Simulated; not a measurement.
# SrC2 (CaC2 type): equation of state and elastic constants

The task here is to estimate one member of a computed series from the others.

Method: DFT PBE, scalar-relativistic, plane waves, PAW.

2 further runs of the same task are left out: 2 that didn't finish. Runs told in other sessions of the task aren't counted.

### The starting structure

Symmetry: I4/mmm, No. 139, tetragonal system. Conventional cell: a = 4.123 Å, b = 4.123 Å, c = 6.805 Å, α = 90.00°, β = 90.00°, γ = 90.00°. Sr (site symmetry 4/mmm) has 10 C at 2.77 to 2.98 Å in its first shell of neighbours. Around C (site symmetry 4mm) lie 1 C at 1.26 Å.

As a file:

```xyz
3
Lattice="-2.0617 2.0617 3.4025 2.0617 -2.0617 3.4025 2.0617 2.0617 -3.4025" Properties=species:S:1:pos:R:3 pbc="T T T"
Sr    0.0000    0.0000    0.0000
C     0.0000    0.0000    2.7719
C     0.0000    0.0000    4.0331
```

An earlier run at PBE left this cell at 19.283 Å³/atom and 0.00 GPa (12×12×12 mesh).

Volume factors to run: 0.980, 1.020, 0.960, 1.040, 1.070, 1.100, 0.945.

Set-up of the first run:

The input, input.yaml:

```yaml
crystal:
  lattice:
    - [-2.0478135624, 2.0478135624, 3.3796824722]
    - [2.0478135624, -2.0478135624, 3.3796824722]
    - [2.0478135624, 2.0478135624, -3.3796824722]
  atoms:
    - { symbol: Sr, position: [0.0, 0.0, 0.0] }
    - { symbol: C, position: [0.4073355613, 0.4073355613, 0.0] }
    - { symbol: C, position: [0.5926644387, 0.5926644387, 0.0] }
basis:
  ecutwfc: 420
  ecutrho_ratio: 4
kpoints:
  mp_grid: { grid: [12, 12, 12] }
hamiltonian:
  xc: pbe
scf:
  occupations: { method: gaussian, width: 0.05 }
output:
  forces: true
  stress: true
  eigenvalues: true
relax:
  f_tol: 0.01
  max_steps: 40
  cell: { stress_tol: 0.1, fix: [volume] }
```

Command:

```bash
dft run input.yaml --threads 2 --pin off --max-ram 2662MiB --backend cpu --events-out ev --progress --plain --runs-dir out
```

Among the steps run: At 0.980 of the relaxed volume; Volume × 1.020; Volume × 0.960; Scaling the volume by 1.040; Volume × 1.070; Scaling the volume by 1.100; At 0.945 of the relaxed volume.

One table of the session follows, with a row left open; its other results are not shown here.

It belongs to the step «The fit». 

```
volume (Å³/atom)  energy (meV/atom)  pressure (GPa)  gap (eV)
          18.222               9.42            3.00      1.51
          18.511               4.85            2.09      1.56
          18.897                  ?               ?         ?
          19.283               0.00            0.00      1.70
          19.668               1.07           -0.88      1.76
          20.054               4.16           -1.67      1.83
          20.633              12.09           -2.70      1.91
          21.211              23.44           -3.57      2.00
```

**Question.** Estimate the row for volume (Å³/atom) = 18.897.

Worked estimate for «energy (meV/atom)». A straight line through the neighbours (18.511, 4.85) and (19.283, 0.00) gives 4.85 + (0.00 − 4.85) × (18.897 − 18.511) / (19.283 − 18.511) = 2.43; a parabola fitted to 4 rows on both sides gives 1.20.

**Answer.** energy (meV/atom): 1.17; pressure (GPa): 0.99; gap (eV): 1.63. In «energy (meV/atom)» the line misses by +1.26 and the parabola by +0.03.

Wall time of the runs with 3 atoms in the input, where recorded: PBE fixed-volume relaxation (7 runs), 19 to 30 s each; PBE single point, 44 s; PBE elastic-constant run, 6.2 min. They ran on 2 threads of AMD EPYC 7R43 (Zen 3). Each time covers all that its run computed. The hosts were shared, and the program was a development build.
